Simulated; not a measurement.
Level of theory: DFT PBE, scalar-relativistic, plane waves, PAW. Several structures of CoSb2O4 from a search were relaxed, and the powder pattern of one of them was computed from 10° to 70° in 2θ (λ = 1.5406 Å).

Cu Kα1 powder pattern (kinematic, no thermal factors).
```json
{"2θ (°)": "13.73", "relative intensity": "40"}
{"2θ (°)": "19.47", "relative intensity": "77"}
{"2θ (°)": "22.49", "relative intensity": "32"}
{"2θ (°)": "26.45", "relative intensity": "16"}
{"2θ (°)": "27.66", "relative intensity": "82"}
{"2θ (°)": "29.91", "relative intensity": "100"}
{"2θ (°)": "35.94", "relative intensity": "42"}
{"2θ (°)": "39.52", "relative intensity": "20"}
{"2θ (°)": "42.03", "relative intensity": "3"}
{"2θ (°)": "44.42", "relative intensity": "14"}
{"2θ (°)": "45.91", "relative intensity": "5"}
{"2θ (°)": "45.95", "relative intensity": "26"}
{"2θ (°)": "48.15", "relative intensity": "3"}
{"2θ (°)": "48.19", "relative intensity": "4"}
{"2θ (°)": "50.31", "relative intensity": "25"}
{"2θ (°)": "50.35", "relative intensity": "52"}
{"2θ (°)": "54.45", "relative intensity": "11"}
{"2θ (°)": "56.47", "relative intensity": "1"}
{"2θ (°)": "57.13", "relative intensity": "13"}
{"2θ (°)": "59.06", "relative intensity": "1"}
{"2θ (°)": "60.95", "relative intensity": "2"}
{"2θ (°)": "62.16", "relative intensity": "9"}
{"2θ (°)": "62.18", "relative intensity": "8"}
{"2θ (°)": "63.99", "relative intensity": "2"}
{"2θ (°)": "64.02", "relative intensity": "2"}
{"2θ (°)": "64.63", "relative intensity": "13"}
{"2θ (°)": "65.80", "relative intensity": "24"}
{"2θ (°)": "65.83", "relative intensity": "12"}
{"2θ (°)": "69.37", "relative intensity": "12"}
```

**Question.** Which structure gives it?
A. Space group P4/mmm (No. 123), tetragonal, a = 5.523 Å, c = 3.102 Å. Co is surrounded by 4 O at 1.86 Å; around Sb lie 8 O at 2.50 Å; O is surrounded by 1 Co at 1.86 Å and 4 Sb at 2.50 Å.
B. Space group I4/mmm (No. 139), tetragonal, a = 5.514 Å, c = 6.289 Å. Co has 4 O at 1.84 Å; around Sb lie 8 O at 2.51 Å; around O lie 1 Co at 1.84 Å and 4 Sb at 2.51 Å.
C. Space group P-42m (No. 111), tetragonal, a = 5.690 Å, c = 3.412 Å. Around Co lie 4 O at 1.97 Å; around Sb lie 4 O at 2.20 Å; O has 1 Co at 1.97 Å and 2 Sb at 2.20 Å.
D. Space group P4mm (No. 99), tetragonal, a = 6.444 Å, c = 3.950 Å. Around Co lie 4 O at 1.82 Å; around Sb lie 2 O at 1.94 Å; O is surrounded by 1 Co at 1.82 Å and 1 Sb at 1.94 Å.

**Answer.** D. Its strongest line, at 2θ = 29.91°, has d = λ/(2 sin θ) = 2.984 Å and is the (1 1 1) reflection of the conventional P4mm cell with a = 6.444 Å, c = 3.950 Å. The others have their strongest lines at 34.4° (P-42m); 36.7° (I4/mmm); 37.0° (P4/mmm). In energy it lies 52 meV/atom above the lowest of those shown.

These are computed cells and needn't be stable.

Run times: 4 of the runs behind this (PBE cell relaxation; inputs of 7 atoms) took 3.3 to 12 min of wall time each, on one thread of Arm Neoverse V1. Launch command: `dft run input.yaml --threads 1 --pin off --max-ram 2560MiB --backend cpu --events-out ev --progress --plain --runs-dir out`. The hosts were shared, so the times are rough. The program was a development build.
